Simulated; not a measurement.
Computed with DFT PBE, scalar-relativistic, plane waves, PAW. Settings: cutoff 420 eV, Γ-centred meshes spaced at most about 0.3 Å⁻¹, and about 0.25 Å⁻¹ or finer for metals (2π included), Gaussian smearing. Cells run with spin keep no moment; the others have no spin polarisation.

Temperature and zero-point effects are left out.

Two forms of ScIn₄ were relaxed alike.

A.

```
CELL_PARAMETERS angstrom
4.35501 0.00000 0.00000
2.15015 5.29398 0.00000
2.14174 0.33423 5.35010
ATOMIC_POSITIONS crystal
Sc 0.50000 0.00000 0.50000
In 0.70130 0.19450 0.90228
In 0.10881 0.59593 0.68850
In 0.89119 0.40407 0.31150
In 0.29870 0.80550 0.09772
```

B.

```
CELL_PARAMETERS angstrom
-3.38768 3.38768 3.38768
3.38768 -3.38768 3.38768
3.38768 3.38768 -3.38768
ATOMIC_POSITIONS crystal
Sc 0.00000 0.00000 0.00000
In 0.00000 0.00000 0.50000
In 0.00000 0.50000 0.00000
In 0.50000 0.00000 0.00000
In 0.50000 0.50000 0.50000
```

Question: Which is lower in energy, and by how much?

Answer: A is lower, by 209 meV/atom. A has Sc and In ordered on fcc sites, space group P-1 (No. 2), 24.7 Å³/atom and no gap on its mesh; B has space group Im-3m (No. 229), 31.1 Å³/atom and no gap. Counting all near atoms (those within 1.25 times the shortest distance at each site; a plus sign parts nearer from farther groups), A has Sc 12, In 12 and B has Sc 8, In 2+6. The denser one is the lower, and pressure would at first widen the difference. In A, Sc is surrounded by 12 In at 3.17–3.37 Å; around In on its first site lie 9 In at 3.13–3.46 Å and 3 Sc at 3.26–3.30 Å; around In on its second site lie 2 Sc at 3.17–3.18 Å, 9 In at 3.17–3.44 Å and 1 Sc at 3.37 Å. In B, Sc has 8 In at 2.93 Å; In has 2 Sc at 2.93 Å and 6 In at 3.39 Å. Origin: A, invented, then shaken at random and relaxed again; B, invented.

Cells relaxed within their symmetry can be saddle points.
